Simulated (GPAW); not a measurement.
Nb:

```
Nb
1.0
     2.71964    0.00000    0.00000
     0.00000    2.71964    0.00000
     0.00000    0.00000    2.71964
Nb
1
Direct
  0.50000 0.50000 0.50000
```

The cell was built by a generator and needn't be a form met in nature.

- Program: GPAW 26.7.0
- Task: relaxation of cell and atoms
- Functional: PW91
- Potentials or basis: PAW data sets generated in the run's folder for this functional
- Cutoff: 600 eV
- Basis: pw
- k mesh: 8 × 8 × 8
- Occupations: fermi-dirac, width 0.05 eV
- Spin: no spin polarisation

At the start: pressure -2.2 GPa; volume 20.12 Å³/atom.

Task: How do energy, volume and symmetry change on relaxing?

Result: Over 3 steps the energy falls by 2.3 meV/atom and the volume is 19.78 Å³/atom (-1.6 %); space group Pm-3m (No. 221, to 0.05 Å).

Step by step:
| step | energy change (eV) | largest force (eV/Å) | pressure (GPa) | volume (Å³) |
| --- | --- | --- | --- | --- |
| 1 | 0.0000 | 0.0000 | -2.17 | 20.12 |
| 2 | -0.0021 | 0.0000 | -0.65 | 19.88 |
| 3 | -0.0023 | 0.0000 | 0.01 | 19.78 |

Final structure:
```
Nb
1.0
     2.70463    0.00000    0.00000
     0.00000    2.70463    0.00000
     0.00000    0.00000    2.70463
Nb
1
Cartesian
  1.3523 1.3523 1.3523
```

Caveat: the real-space grid changes only in steps as the cell moves.

Time and hardware: the PW91 cell relaxation behind this took 16 s of wall time on one thread of Arm Neoverse V1. The host was shared with other jobs.
